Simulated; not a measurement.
Which arrangement of a defect in cubic perovskite KMgF3 is lowest?

Calculated with an electronic-structure code (density functional theory, PAW, plane waves); no spin–orbit coupling unless a column names it. Supercell K8SiMg7F24, charge 0, a = 7.983 Å, b = 7.983 Å, c = 7.983 Å, α = 90.00°, β = 90.00°, γ = 90.00°, the single k point (¼, ¼, ¼). All starts hold the same atoms, so total energies compare directly. Each was relaxed with PBEsol in a fixed cell; other functionals are single points on PBEsol atoms.

Starts (places in fractions of the cell):
- start 1: Si started on a Mg site at (0.250, 0.250, 0.250)
- start 2: Si started on a K site and K started on a Mg site, 3.46 Å apart at the start at (0.500, 0.500, 0.500; 0.250, 0.250, 0.250)

Q: Which start is likely to end lowest, and by about how much?

A: PBEsol: start 1, by 1.47 eV over the next; r²SCAN: start 1, by 1.47 eV over the next.

```csv
start,PBEsol energy above the lowest (eV),r²SCAN energy above the lowest (eV),"moment (μB, PBEsol)",nearest atoms at the end (Å)
start 1,0.00,0.00,0 (no spin),"F 1.91, F 1.91, F 1.97, F 2.19"
start 2,1.47,1.47,0 (no spin),"F 1.81, F 1.82, F 1.82, F 2.58"
```

The functionals agree on the lowest. By r²SCAN the Boltzmann weight of the second against the lowest is about 4e-08 at 1000 K, before site counts and vibrations.

Nearest atoms count from the first placed atom, else from the first vacant site. Each end is a point of small forces, not tested as a minimum, and a lower structure may exist that no start reached. The ideal cubic host may itself distort, and open points of one kind can be equal by symmetry.

Wall time of the runs with 40 atoms in the input: r2SCAN single point (2 runs), 3.1 to 3.3 s each; PBEsol relaxation (2 runs), 5.8 to 8.2 s each. They ran on one NVIDIA GB300 GPU, with 8 threads of Arm Neoverse V2. Launch command: `dft run in.yaml --threads 8 --pin off --max-ram 118750MiB --runs-dir r --events-out ev --progress --plain --backend cuda --devices 0,`. The times give a sense of scale, and aren't a controlled comparison. The machines were shared, so the times are rough. The program was a development build.
